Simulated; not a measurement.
Below is a relaxed structure of InGa3N4. The cell was found from a structure generator's guess, not taken from experiment.

Computed with DFT PBE, scalar-relativistic, plane waves, PAW. Cutoff 420 eV, Γ-centred mesh, Gaussian smearing, no spin polarisation.

```
CELL_PARAMETERS angstrom
-2.33939 2.33939 4.65338
2.33939 -2.33939 4.65338
2.33939 2.33939 -4.65338
ATOMIC_POSITIONS crystal
In 0.50000 0.50000 0.00000
Ga 0.75000 0.25000 0.50000
Ga 0.25000 0.75000 0.50000
Ga 0.00000 0.00000 0.00000
N 0.89973 0.36481 0.00000
N 0.63519 0.63519 0.53492
N 0.36481 0.89973 0.00000
N 0.10027 0.10027 0.46508
```

Energies over the elements count from the elements' standard structures at the same level (N₂ as a molecule), with no fitted energy shifts.

Question: Find its symmetry and describe it.

Answer: I-42m (No. 121), with In and Ga ordered on zinc blende sites. Conventional cell: a = 4.679 Å, c = 9.307 Å. In has 4 N at 2.16 Å; Ga on a site of symmetry -4 is surrounded by 4 N at 1.99 Å; Ga on a site of symmetry -42m is surrounded by 4 N at 1.97 Å; N has 3 Ga at 1.97–1.99 Å and 1 In at 2.16 Å.

Question: How far does it lie from the elements in energy?

Answer: −0.269 eV/atom. It lies below the elements, which doesn't yet make it stable against other compounds or structures.

Question: Is it a metal?

Answer: No, the gap on the 8×8×8 mesh is 0.85 eV.

The last run used an 8×8×8 mesh for its 8-atom cell and Gaussian smearing of 0.02 eV. Kohn–Sham gaps at this level usually fall short of measured ones. A structure relaxed within its symmetry needn't be a true minimum.

Wall time of the runs with 8 atoms in the input, where recorded: PBE single point (2 runs), 25 to 98 s each; PBE cell relaxation (2 runs), 2.9 to 3.5 min each. They ran on one thread of Intel Xeon at 2.5 GHz (Skylake/Cascade Lake). Launch command: `dft run input.yaml --threads 1 --pin off --max-ram 2560MiB --backend cpu --events-out ev --progress --plain --runs-dir out`. Each time covers all that its run computed. The hosts were shared with other jobs. The program was a development build.
